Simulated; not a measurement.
The calculation used an electronic-structure code, DFT PBE, scalar-relativistic, plane waves, PAW. Settings: cutoff 420 eV, Γ-centred meshes spaced at most about 0.3 Å⁻¹, and about 0.25 Å⁻¹ or finer for metals (2π included), Gaussian smearing. No spin polarisation.

All energies are static (0 K, no zero-point motion).

Question: Order these relaxed structures of ZrB2W3 by energy, lowest first, with the energy over the lowest of them.
1.

```xyz
6
Lattice="3.0268 -4.6254 0.0000 3.0268 4.6254 0.0000 0.0000 0.0000 3.0711" Properties=species:S:1:pos:R:3 pbc="T T T"
Zr    3.0268    0.0000    0.0000
B     3.0268    2.4213    0.0000
B     3.0268   -2.4213    0.0000
W     0.0000    0.0000    0.0000
W     1.5134   -2.3127    1.5356
W     1.5134    2.3127    1.5356
```

2.

```xyz
6
Lattice="4.1009 0.0000 0.0000 -2.0504 3.5515 0.0000 0.0000 0.0000 5.9540" Properties=species:S:1:pos:R:3 pbc="T T T"
Zr    0.0000    0.0000    0.0000
B     2.0504    1.1838    4.3564
B     0.0000    2.3676    1.5976
W     2.0504    1.1838    1.9604
W     0.0000    2.3676    3.9936
W     0.0000    0.0000    2.9770
```

Answer: 1 (0 meV/atom), 2 (320 meV/atom). Forms: cell 1 Cmmm; cell 2 P-3m1. Counting B atoms around W and Zr (those within 1.25 times the shortest such distance or 1.15 times the sum of covalent radii; a slash parts the counts of unlike sites): cell 1 has Zr 2, W 2/4; cell 2 has Zr 6, W 4/6. Both come from invented guesses. The lowest form computed isn't among them: it has space group P6/mmm (No. 191), 14.3 Å³/atom and lies 73 meV/atom below the best shown.

These runs have no spin–orbit coupling, which can matter for W. Cells relaxed within their symmetry can be saddle points. Some types were kept out of the candidates beforehand, so the set may lack a known form.
